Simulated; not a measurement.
## Ba15CuO16, a cell with a point defect

```
Cu Ba O
1.0
    -5.57297    5.57297    5.57297
     5.57297   -5.57297    5.57297
     5.57297    5.57297   -5.57297
Cu Ba O
1 15 16
Direct
  0.00000 0.00000 0.00000
  0.00000 0.25000 0.75000
  0.00000 0.50000 0.50000
  0.00000 0.75000 0.25000
  0.25000 0.00000 0.75000
  0.25000 0.25000 0.50000
  0.25000 0.50000 0.25000
  0.25000 0.75000 0.00000
  0.50000 0.00000 0.50000
  0.50000 0.25000 0.25000
  0.50000 0.50000 0.00000
  0.50000 0.75000 0.75000
  0.75000 0.00000 0.25000
  0.75000 0.25000 0.00000
  0.75000 0.50000 0.75000
  0.75000 0.75000 0.50000
  0.50000 0.50000 0.50000
  0.50000 0.75000 0.25000
  0.50000 0.00000 0.00000
  0.50000 0.25000 0.75000
  0.75000 0.50000 0.25000
  0.74798 0.74798 0.00000
  0.74798 0.00000 0.74798
  0.75000 0.25000 0.50000
  0.00000 0.50000 0.00000
  0.00000 0.74798 0.74798
  0.00000 0.00000 0.50000
  0.00000 0.25202 0.25202
  0.25000 0.50000 0.75000
  0.25000 0.75000 0.50000
  0.25202 0.00000 0.25202
  0.25202 0.25202 0.00000
```

The numbers come from plane-wave PAW DFT: r2SCAN, with U_eff = 3.59 eV on Cu d (all-electron-ortho-atomic projectors), collinear spin, 500 eV, 3×3×3 Γ-centred k points, fermi-dirac occupations (width 0.0897 eV). Nothing was relaxed.

No atom carries over 0.3 μB, and the net moment is 0.65 μB a cell; the state need not be the lowest.

(1) Where is the largest force?

(2) Which element gives electrons and which takes them?

(3) What do density and ELF say about some of the short contacts?

(4) What does the stress say?

(5) Is there a gap?

Origin: a cell with a point defect, so it need not be a known compound.

## Answers

(1) The largest is on Ba2 (and as large on other atoms): 0.52 eV/Å, components (0.00, 0.37, -0.37). It makes 135° with the line to a nearest neighbour, O24 at 2.79 Å, pointing away from it.

(2) Bader charges in e: Ba +1.49, Cu +0.60, O -1.47 to -1.38. In the mean Ba gives up most and O takes most.

(3) Ba–O at 2.76 Å: least valence density 0.20 e/Å³ and ELF 0.10 there. Cu–O at 2.81 Å: least valence density 0.12 e/Å³ and ELF 0.08 there. Both are smooth PAW fields, read partly inside the augmentation spheres.

(4) The pressure is -2.7 GPa (compression positive), so with the atoms held at these fractions the cell would first shrink.

(5) It is a metal, with about 6.3 states/eV a cell as the mean within 0.25 eV of the Fermi level, mostly O p (85 %).

Timing: the run behind this (32 atoms in its input) needed 78 s on 4 threads (processor not recorded). The program was a development build.
